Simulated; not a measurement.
A crystal relaxed with r2SCAN has space group R-3m:H (No. 166) and a = 4.748 Å, c = 23.337 Å.

```
atom  site       x       y       z
  Ca    3a  0.0000  0.0000  0.0000
  Ba    3b  0.6667  0.3333  0.8333
  Xx    6c  0.3333  0.6667  0.9252
```

The r2SCAN gap is indirect, 1.85 eV (Γ to F), below the direct gap of 2.56 eV at F. HSE06 gives an indirect gap of 2.20 eV, from Γ to F; the least direct gap is 2.97 eV at F. The PBE gap is indirect, 1.49 eV (Γ to F), below the direct gap of 2.18 eV at F. Meshes: r2SCAN 6×6×6, HSE06 4×4×4, PBE 6×6×6.

Q: Which element is Xx?
A. O
B. Se
C. S
D. Te

A: D. Xx is Te: BaCaTe2, ordered on the rocksalt lattice (R-3m) with 4 atoms a cell. Around Ca lie 6 Te at 3.25 Å; around Ba lie 6 Te at 3.48 Å; around Te lie 3 Ca at 3.25 Å and 3 Ba at 3.48 Å.

Note: simulated data, non-magnetic, for a generated structure that need not be the stable one.

Spin-orbit coupling is left out, which matters wherever the heavy atoms make up the band edges.

Cost: 6 timed runs behind this (inputs of 4 atoms) took 6.8 s to 3.1 min of wall time each (median 19 s), on 2 threads (processor not recorded). Among them: PBE band structure, 6.8 s; HSE06 single point, 3.1 min. This isn't a like-for-like benchmark. The program was a development build.
